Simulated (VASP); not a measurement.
AlIn3N4:

```
Al In N
1.0
    -3.44334    0.00000    0.00000
     0.00000    5.96404    0.00000
     1.72167   -2.98202   -5.55936
Al In N
1 3 4
Direct
  0.74976 0.41643 0.49952
  0.24976 0.91643 0.49952
  0.99976 0.33309 0.99952
  0.49976 0.83309 0.99952
  0.56024 0.22691 0.12048
  0.06024 0.72691 0.12048
  0.81024 0.14357 0.62048
  0.31024 0.64357 0.62048
```

The cell comes from a database or a generator and needn't be the stable form of this composition.

```yaml
Program: VASP 6.6.1
Task: relaxation of cell and atoms
Functional: PBEsol
Potentials_or_basis: VASP PAW PBE potentials, release 64 (Al, In_d, N)
Cutoff: 600 eV
k_mesh: 3 × 2 × 3
Occupations: gaussian, width 0.02 eV
Spin: no spin polarisation
```

At the start: pressure 1.2 GPa; volume 14.27 Å³/atom.

**Question.** Where does the relaxation end?

**Answer.** Over 22 steps the energy falls by 101.7 meV/atom and the volume is 14.10 Å³/atom (-1.2 %); space group Cm (No. 8, to 0.05 Å).

The path:
```tsv
step	energy change (eV)	largest force (eV/Å)	pressure (GPa)	volume (Å³)
1	0.0000	3.0270	1.23	114.17
2	-0.6839	0.8076	-3.40	115.99
3	-0.7171	0.5843	-4.10	116.48
4	-0.7517	0.6137	3.65	110.35
5	-0.7845	0.4877	0.26	112.80
6	-0.7972	0.1618	-0.05	112.86
7	-0.7973	0.1759	-0.02	112.86
8	-0.8027	0.1212	-0.01	112.85
9	-0.8065	0.1691	0.02	112.84
10	-0.8068	0.2031	0.03	112.83
11	-0.8101	0.1206	0.01	112.85
12	-0.8116	0.0899	-0.01	112.86
13	-0.8126	0.0417	-0.02	112.85
14	-0.8130	0.0356	-0.03	112.85
15	-0.8127	0.1004	-0.02	112.83
16	-0.8130	0.0476	-0.04	112.84
17	-0.8130	0.0570	-0.02	112.84
18	-0.8130	0.0510	-0.03	112.84
19	-0.8133	0.0310	0.01	112.80
20	-0.8133	0.0326	0.01	112.78
21	-0.8133	0.0332	0.04	112.77
22	-0.8134	0.0172	0.01	112.81
```

Final structure:
```xyz
8
Lattice="-3.4358 0.0000 0.0000 0.0000 5.9207 -0.0186 1.7179 -2.9429 -5.5365" Properties=species:S:1:pos:R:3 pbc="T T T"
Al   -1.7179    0.9670   -2.7629
In    0.0000    3.9798   -2.7863
In    0.0000    1.9674   -0.0705
In    0.0000    2.0052   -5.4700
N    -1.7179    0.9640   -0.8536
N     0.0000    3.9812   -0.6714
N    -1.7179   -0.8255   -3.4430
N     0.0000    1.8231   -3.2884
```

Caveat: the k mesh is coarse (spacing up to 0.64 Å⁻¹), so the values aren't converged; the PAW data sets were made with another functional, which shifts forces and pressure a little.

Time and hardware: the PBEsol cell relaxation behind this (8 atoms in its input) took 7.4 min of wall time on 2 MPI ranks of Intel Xeon Platinum 8488C (Sapphire Rapids). The command was `mpirun -np 2 vasp_std > vasp.out`. The host was shared, so the time is rough.
